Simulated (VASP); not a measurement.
Write the native input for VASP 6.6.1 that does the following.

* Task: single point
* Functional: PBE
* Potentials or basis: VASP PAW PBE potentials, release 64 (Pd)
* Cutoff: 520 eV
* k mesh: 19 × 19 × 4
* Occupations: methfessel-paxton, width 0.1 eV
* Spin: no spin polarisation
* Dipole correction: no
* Further INCAR settings: ALGO = Normal; EDIFF = 1e-06; NBANDS = 66

The structure of Pd (an interface model) lies in POSCAR:

```
Pd
1.0
    2.7849541900      0.0000000000      0.0000000000
   -1.3924771500      2.4118411400      0.0000000000
    0.0000000000      0.0000000000     25.0129619200
Pd
11
Direct
    0.0000000000      0.0000000000      0.0000000000
    0.3333330000      0.6666670000      0.0909090900
    0.6666670000      0.3333330000      0.1818181700
    0.0000000000      0.0000000000      0.2727272600
    0.3333330000      0.6666670000      0.3636363500
    0.6666670000      0.3333330000      0.4545454400
    0.0000000000      0.0000000000      0.5454545200
    0.3333330000      0.6666670000      0.6363636100
    0.6666670000      0.3333330000      0.7272727000
    0.0000000000      0.0000000000      0.8181817800
    0.3333330000      0.6666670000      0.9090908700
```

The cell was built by a generator and needn't be a form met in nature.

The input as run:

INCAR

```
SYSTEM = Pd
PREC     = Accurate       ! precision mode
ENCUT    = 520            ! plane-wave cutoff, eV
EDIFF    = 1E-6           ! SCF threshold, eV
ISMEAR   = 1              ! smearing method
SIGMA    = 0.1            ! smearing width, eV
LREAL    = .False.        ! projectors in reciprocal space
LASPH    = .True.         ! aspherical terms in the spheres
NELM     = 80             ! most SCF steps
ALGO     = Normal         ! electronic algorithm
ISIF     = 2              ! what is computed and relaxed
LWAVE    = .False.        ! write WAVECAR
LCHARG   = .False.        ! write CHGCAR
GGA      = PE             ! functional
NBANDS   = 66             ! bands
KPAR     = 4
```

KPOINTS

```
regular mesh
0
Gamma
  19 19 4
  0 0 0
```

Potentials or basis: VASP PAW PBE potentials, release 64 (Pd).

Run with:

```console
$ cat potpaw_PBE.64/Pd/POTCAR > POTCAR
$ mpirun -np 4 vasp_std > vasp.out
```

Results of the run:

```
Pressure               : 0.3 GPa
Largest force          : 0.074 eV/Å
Band gap on the k mesh : none (metal or under the smearing width)
```

It took 9 min on 4 MPI ranks on Intel(R) Xeon(R) Platinum 8559C (Emerald Rapids), on a shared host, peak memory 1.1 GiB a rank.
